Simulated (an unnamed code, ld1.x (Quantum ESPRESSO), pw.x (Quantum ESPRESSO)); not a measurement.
## Equation-of-state test of one TM potential (caesium)

```json
{
 "Element": "caesium (Cs)",
 "Generator": "ld1.x (Quantum ESPRESSO) 7.5",
 "Type": "norm-conserving Troullier–Martins (Kleinman–Bylander form)",
 "Functional": "PBE",
 "Relativity": "scalar-relativistic",
 "Frozen core": "[Xe]",
 "Valence charge": "1",
 "Reference configuration": "5d0 6s0 6p1",
 "Partial waves": "6s (bound, empty): rc 4.20 bohr; 5d (bound, empty): rc 3.05 bohr; 6p (bound): rc 3.55 bohr",
 "Local potential": "the p channel",
 "Core correction": "none"
}
```

Crystal test: sc Cs in pw.x 7.5, no spin, 8³ k-points, Fermi–Dirac smearing 0.01 Ry, cutoffs 35/140 Ry. The reference is all-electron LAPW (unnamed code) with the same functional, mesh and smearing; V0 and B0 come from Birch–Murnaghan fits to the pressures at five volumes. Errors are pseudo minus all-electron; Δ is the rms difference of the E(V) curves that follow from these fits, minima aligned, over ±6 % about the mean V0. Mesh and smearing are coarse, so the numbers serve the comparison and aren't converged zero-temperature values; the lattice is a test structure that the element need not adopt.

All-electron: a0 = 5.034 Å (V0 = 127.56 Å³/atom), B0 = 1.4 GPa.

**Question.** How far does the potential miss the all-electron equation of state?

**Answer.** mean pressure error (GPa): +0.01. The pressure does not cross zero within the volumes sampled, so no fit is given. Note: ghost state, extra bound levels that the all-electron valence spectrum of the same l lacks: s at -60.4 eV. A true bound ghost makes a file unfit for plane-wave use.

| V (Å³/atom) | P all-electron (GPa) | P pseudo (GPa) |
| --- | --- | --- |
| 121.191 | 0.08 | 0.02 |
| 124.380 | 0.04 | 0.02 |
| 127.569 | -0.00 | 0.02 |
| 130.758 | -0.03 | 0.02 |
| 133.947 | -0.06 | 0.02 |

**Question.** At the middle volume, how do free energy and pressure move when the wave cutoff is lowered (ecutrho kept at four times it)?

**Answer.**

| cutoff (Ry) | shift of F (meV/atom) | shift of P (GPa) |
| --- | --- | --- |
| 16 | +381.1 | -2.71 |
| 21 | +18.4 | -0.10 |
| 28 | +6.6 | -0.05 |

The run at the middle volume (35 k-points, 9 iterations) took about 8.5 s on one core of a shared host (Neoverse-V1, 32 threads, 247 GiB, load 17).
